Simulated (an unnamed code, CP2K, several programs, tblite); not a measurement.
Energy against volume for SrZn2N2, CaAl2Si2 type, at fixed shape and fractional coordinates, computed by several methods (PBE and r2SCAN, where shown, with plane waves in the unnamed code); the cell shown is that of r2SCAN. With free coordinates or axes held, a curve is too stiff, and on another method's shape its minimum isn't the method's own volume. Space group P-3m1 (No. 164), trigonal; a = 3.527 Å, c = 6.224 Å in the conventional setting, 13.41 Å³ an atom. Sr has 6 N at 2.67 Å; Zn has 4 N at 2.12–2.19 Å; N has 4 Zn at 2.12–2.19 Å and 3 Sr at 2.67 Å. Values at 0 K without nuclear motion; spin polarisation is off, and the phase may be a hypothetical one. Energies count from each curve's lowest point; fits are third-order Birch-Murnaghan.

```
Sr Zn N
1.0
     3.52737    0.00000    0.00000
    -1.76368    3.05479    0.00000
     0.00000    0.00000    6.22435
Sr Zn N
1 2 2
Direct
  0.00000 0.00000 0.00000
  0.33333 0.66667 0.62861
  0.66667 0.33333 0.37139
  0.33333 0.66667 0.27684
  0.66667 0.33333 0.72316
```

GFN2-xTB (tblite), on the shape of the cell shown, as a cluster of 90 atoms at the zone centre:
```
V (Å³/atom)  E (meV/atom)
     11.804          0.00
     12.609         45.42
     13.414        104.10
     14.219        173.09
     15.024        248.14
```
This method gives a far smaller gap than DFT in a full basis, or none.
The lowest point is an end point, so the minimum isn't bracketed.

PBE/SZV (CP2K), on the shape of the cell shown:

| V (Å³/atom) | E (meV/atom) |
| --- | --- |
| 11.804 | 379.79 |
| 12.609 | 198.37 |
| 13.414 | 86.28 |
| 14.219 | 23.74 |
| 15.024 | 0.00 |

This method gives a far smaller gap than DFT in a full basis, or none.
The lowest point is an end point, so the minimum isn't bracketed.

**Question.** PBE/DZVP (CP2K), on the shape of the cell shown, gives
```csv
V (Å³/atom),E (meV/atom)
11.804,157.78
12.609,54.61
13.414,7.99
14.219,0.00
15.024,21.94
```
What equilibrium volume and bulk modulus follow?

**Answer.** V₀ = 13.99 Å³ an atom and B₀ = 109 GPa.

**Question.** PBE, on the shape of its own relaxed cell, gives
```csv
V (Å³/atom),E (meV/atom)
12.969,19.26
13.383,4.54
13.797,0.00
14.211,4.07
14.625,15.44
```
What equilibrium volume and bulk modulus follow?

**Answer.** V₀ = 13.80 Å³ an atom and B₀ = 111 GPa.

light PBE (260 eV, its own mesh), on the shape of the cell shown:

| V (Å³/atom) | E (meV/atom) |
| --- | --- |
| 12.341 | 61.43 |
| 12.877 | 22.61 |
| 13.414 | 4.19 |
| 13.950 | 0.00 |
| 14.487 | 25.14 |
| 15.024 | 43.29 |

The points scatter about a smooth fit, as a low cutoff and a light mesh can make them, so no fit is quoted.

Spin-orbit coupling is left out.

Wall-clock times, where recorded: PBE single point in the unnamed code (11 runs, 5 atoms), 1.1 to 5.1 s each on 2 threads. They ran on Arm Neoverse N1. Each time covers all that its run computed. The hosts were shared, so the times are rough. The unnamed code was a development build.
